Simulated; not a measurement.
Geometry optimisation: input, command and trajectory.

```yaml
crystal:
  lattice:
    - [4.4290885887, 0.0, 0.0]
    - [-2.2145442943, 3.8357032334, 0.0]
    - [0.0, 0.0, 3.4966492373]
  atoms:
    - { symbol: Sn, position: [0.0, 0.0, 0.0] }
    - { symbol: Ge, position: [0.3333333333, 0.6666666667, 0.5] }
    - { symbol: Ge, position: [0.6666666667, 0.3333333333, 0.5] }
basis:
  ecutwfc: 420
kpoints:
  mp_grid: { grid: [6, 6, 6] }
hamiltonian:
  xc: pbe
scf:
  occupations: { method: gaussian, width: 0.1 }
  lower_state_search: "off"
output:
  forces: true
  stress: true
  eigenvalues: true
relax:
  adjacent_minimum: "off"
  f_tol: 0.04
  max_steps: 70
  cell: { stress_tol: 0.4 }
```

```bash
dft run input.yaml --threads 1 --pin off --max-ram 2560MiB --backend cpu --events-out ev --progress --plain --runs-dir out
```

These are results of DFT PBE, scalar-relativistic, plane waves, PAW, not measurements.

Of 11 frames 9 are shown, positions in Å and forces in eV/Å; the SCF threshold varies from step to step. Steps run on the plane waves of an earlier cell, with a Pulay correction in the pressure. The basis is chosen afresh for the last frame, the zero of the energies, and at times for earlier ones too; energy and pressure step there, also at an unchanged geometry. Here that happened at step 9 (-7 meV/atom, 0.6 GPa); the frames before carry an error of that size. The mark taken_back stands on steps that the optimiser undid.

```xyz
3
Lattice="4.4291 0.0000 0.0000 -2.2145 3.8357 0.0000 0.0000 0.0000 3.4966" Properties=species:S:1:pos:R:3:forces:R:3 pbc="T T T" step=1 free_energy_over_end_meV_per_atom=153.96 pressure_GPa=11.03
Sn    0.0000    0.0000    0.0000    0.0000    0.0000    0.0000
Ge    0.0000    2.5571    1.7483    0.0000    0.0000    0.0000
Ge    2.2145    1.2786    1.7483    0.0000    0.0000    0.0000
3
Lattice="4.6435 0.0000 0.0000 -2.3217 4.0214 0.0000 0.0000 0.0000 3.6051" Properties=species:S:1:pos:R:3:forces:R:3 pbc="T T T" step=2 free_energy_over_end_meV_per_atom=61.56 pressure_GPa=0.74
Sn    0.0000    0.0000    0.0000    0.0000    0.0000    0.0000
Ge    0.0000    2.6809    1.8025    0.0000    0.0000    0.0000
Ge    2.3217    1.3405    1.8025    0.0000    0.0000    0.0000
3
Lattice="4.7002 0.0000 0.0000 -2.3501 4.0705 0.0000 0.0000 0.0000 3.5251" Properties=species:S:1:pos:R:3:forces:R:3 pbc="T T T" step=3 free_energy_over_end_meV_per_atom=54.99 pressure_GPa=0.24
Sn    0.0000    0.0000    0.0000    0.0000    0.0000    0.0000
Ge    0.0000    2.7137    1.7626    0.0000    0.0000    0.0000
Ge    2.3501    1.3568    1.7626    0.0000    0.0000    0.0000
3
Lattice="4.7962 0.0000 0.0000 -2.3981 4.1537 0.0000 0.0000 0.0000 3.3540" Properties=species:S:1:pos:R:3:forces:R:3 pbc="T T T" step=4 free_energy_over_end_meV_per_atom=40.71 pressure_GPa=0.58
Sn    0.0000    0.0000    0.0000    0.0000    0.0000    0.0000
Ge    0.0000    2.7691    1.6770    0.0000    0.0000    0.0000
Ge    2.3981    1.3846    1.6770    0.0000    0.0000    0.0000
3
Lattice="4.9166 0.0000 0.0000 -2.4583 4.2579 0.0000 0.0000 0.0000 3.1834" Properties=species:S:1:pos:R:3:forces:R:3 pbc="T T T" step=5 free_energy_over_end_meV_per_atom=25.68 pressure_GPa=0.10
Sn    0.0000    0.0000    0.0000    0.0000    0.0000    0.0000
Ge    0.0000    2.8386    1.5917    0.0000    0.0000    0.0000
Ge    2.4583    1.4193    1.5917    0.0000    0.0000    0.0000
3
Lattice="5.0729 0.0000 0.0000 -2.5365 4.3933 0.0000 0.0000 0.0000 2.9335" Properties=species:S:1:pos:R:3:forces:R:3 pbc="T T T" step=7 free_energy_over_end_meV_per_atom=15.16 pressure_GPa=0.34 taken_back
Sn    0.0000    0.0000    0.0000    0.0000    0.0000    0.0000
Ge    0.0000    2.9289    1.4667    0.0000    0.0000    0.0000
Ge    2.5365    1.4644    1.4667    0.0000    0.0000    0.0000
3
Lattice="5.0280 0.0000 0.0000 -2.5140 4.3544 0.0000 0.0000 0.0000 3.0081" Properties=species:S:1:pos:R:3:forces:R:3 pbc="T T T" step=8 free_energy_over_end_meV_per_atom=7.40 pressure_GPa=0.01
Sn    0.0000    0.0000    0.0000    0.0000    0.0000    0.0000
Ge    0.0000    2.9029    1.5041    0.0000    0.0000    0.0000
Ge    2.5140    1.4515    1.5041    0.0000    0.0000    0.0000
3
Lattice="5.0280 0.0000 0.0000 -2.5140 4.3544 0.0000 0.0000 0.0000 3.0081" Properties=species:S:1:pos:R:3:forces:R:3 pbc="T T T" step=9 free_energy_over_end_meV_per_atom=0.63 pressure_GPa=0.59
Sn    0.0000    0.0000    0.0000    0.0000    0.0000    0.0000
Ge    0.0000    2.9029    1.5041    0.0000    0.0000    0.0000
Ge    2.5140    1.4515    1.5041    0.0000    0.0000    0.0000
3
Lattice="5.0479 0.0000 0.0000 -2.5239 4.3716 0.0000 0.0000 0.0000 3.0005" Properties=species:S:1:pos:R:3:forces:R:3 pbc="T T T" step=11 free_energy_over_end_meV_per_atom=0.00 pressure_GPa=0.24
Sn    0.0000    0.0000    0.0000    0.0000    0.0000    0.0000
Ge    0.0000    2.9144    1.5002    0.0000    0.0000    0.0000
Ge    2.5239    1.4572    1.5002    0.0000    0.0000    0.0000
```

The start puts this composition into another compound's structure type, which needn't suit it. At the end the space group is P6/mmm (tolerance 0.05 Å).

Time: 36 s on 1 thread of Arm Neoverse V1 (shared host), peak memory 0.36 GiB.

The k mesh is coarse.